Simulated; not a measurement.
# BaO (WC type): a single-point run

Aim: a sound single-point run of BaO (WC type). The structure is shown as the input types it.

Method: Kohn-Sham DFT, with the functional, basis and potentials that each input names.

1 further run of the same task is left out (set aside as unsound or not needed). Runs told in other sessions of the task aren't counted.

### Step 1. The system as given

Symmetry: P-6m2, No. 187, hexagonal system. Conventional cell: a = 3.759 Å, b = 3.759 Å, c = 3.416 Å, α = 90.00°, β = 90.00°, γ = 120.00°. Ba (site symmetry -6m2) has 6 O at 2.76 Å in its first shell of neighbours. Around O (site symmetry -6m2) lie 6 Ba at 2.76 Å.

As a file:

```xyz
2
Lattice="3.7589 0.0000 0.0000 -1.8795 3.2553 0.0000 0.0000 0.0000 3.4157" Properties=species:S:1:pos:R:3 pbc="T T T"
Ba    0.0000    0.0000    0.0000
O     1.8795    1.0851    1.7079
```

### Step 2. Input and run

input.yaml reads:

```yaml
crystal:
  lattice:
    - [3.758902440969, 0.0, 0.0]
    - [-1.879451220485, 3.255305004227, 0.0]
    - [0.0, 0.0, 3.4157076499]
  atoms:
    - { symbol: Ba, position: [-3.700743415525e-17, 0.0, 0.0] }
    - { symbol: O, position: [0.6666666666667, 0.3333333333333, 0.5] }
basis:
  ecutwfc: 420
  ecutrho_ratio: 4
kpoints:
  mp_grid: { grid: [10, 10, 10] }
hamiltonian:
  xc: pbe
  hubbard: { sites: [{ species: O, l: p, u_eff: -5.0 }] }
scf:
  occupations: { method: gaussian, width: 0.05 }
  max_iter: 75
output:
  forces: true
  stress: true
```

Launch:

```console
$ dft run input.yaml --threads 2 --pin off --max-ram 2662MiB --backend cpu --events-out ev --progress --plain --runs-dir out
```

What happens when this is run?

The run converged and reported no error. Convergence says nothing about whether the input makes sense.

In the input, hamiltonian.hubbard.sites is [{species: O, l: p, u_eff: -5.0}]. The U is negative: it rewards fractional occupations of the shell, where a positive U penalises them, and shifts its filled levels up and its empty ones down.

Run again and compare: delete hamiltonian.hubbard.sites.

Cost: of two timed runs behind this (inputs of 2 atoms), the shorter took 3 s of wall time and the longer 13 s, on 2 threads of Arm Neoverse V2. For example: PBE single point, 13 s. The hosts were shared, so the times are rough. The program was a development build.
